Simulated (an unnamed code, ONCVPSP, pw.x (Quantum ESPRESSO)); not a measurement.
zirconium: does the ONCV potential hold in the solid?

ONCVPSP 4.0.1.1 (patched build) input, shortened (lines: element, Z, core and valence counts, functional; n l f; lmax; l rc ep ncon nbas qcut; lloc lpopt rc5 dvloc0; l nproj debl; icmod fcfact rcfact), LDA (Perdew-Wang 92), scalar-relativistic:

```
  Zr 40.00    6    4  -001012      upf
    1    0    2.00
    2    0    2.00
    2    1    6.00
    3    0    2.00
    3    1    6.00
    3    2   10.00
    4    0    2.00
    4    1    6.00
    4    2    2.00
    5    0    2.00
    2
    0    1.70    0.00    3    7    5.60
    1    2.05    0.00    4    7    5.90
    2    1.70    0.00    5   10    7.20
    2    5    1.70    0.00
    0    2    2.70
    1    2    3.60
    2    0    3.90
    1    0.15    0.00
```

Atomic tests: cutoffs needed: 16 Ha and 21 Ha (the cutoffs (Ha) at which the residual kinetic energy of the hardest occupied pseudo-wave falls to 1 and 0.1 mHa per electron); ghost test: no bound ghost flagged; GHOST(+) flagged for s at 223.4 eV; largest excitation error: -6.3 meV (all-electron minus pseudo) for 4s2 4p6 4d2 5s0, out of 4 test configurations.

Crystal test: bcc Zr in pw.x 7.5, no spin, 13³ k-points, Fermi–Dirac smearing 0.01 Ry, cutoffs 50/200 Ry. The reference is all-electron LAPW (unnamed code) with the same functional, mesh and smearing; V0 and B0 come from Birch–Murnaghan fits to the pressures at five volumes. Errors are pseudo minus all-electron; Δ is the rms difference of the E(V) curves that follow from these fits, minima aligned, over ±6 % about the mean V0. Mesh and smearing are coarse, so the numbers serve the comparison and aren't converged zero-temperature values; the lattice is a test structure that the element need not adopt.

All-electron: a0 = 3.490 Å (V0 = 21.25 Å³/atom), B0 = 97.9 GPa.

**Question.** How far does the potential miss the all-electron equation of state?

**Answer.** mean pressure error (GPa): +0.12; a0 (Å): 3.491; a0 error (%): +0.04; B0 error (%): +0.3; Δ (meV/atom): 0.6.

| V (Å³/atom) | P all-electron (GPa) | P pseudo (GPa) |
| --- | --- | --- |
| 20.279 | 4.95 | 5.10 |
| 20.812 | 2.12 | 2.25 |
| 21.346 | -0.43 | -0.31 |
| 21.880 | -2.72 | -2.61 |
| 22.413 | -4.78 | -4.70 |

**Question.** At the middle volume, how do free energy and pressure move when the wave cutoff is lowered (ecutrho kept at four times it)?

**Answer.**

```json
{"cutoff (Ry)": "22", "shift of F (meV/atom)": "+686.1", "shift of P (GPa)": "-19.79"}
{"cutoff (Ry)": "30", "shift of F (meV/atom)": "+90.9", "shift of P (GPa)": "-2.96"}
{"cutoff (Ry)": "40", "shift of F (meV/atom)": "+7.5", "shift of P (GPa)": "-0.37"}
```

The run at the middle volume (84 k-points, 7 iterations) took about 13 s on one core of a shared host (Neoverse-N1, 64 threads, 124 GiB, load 57).
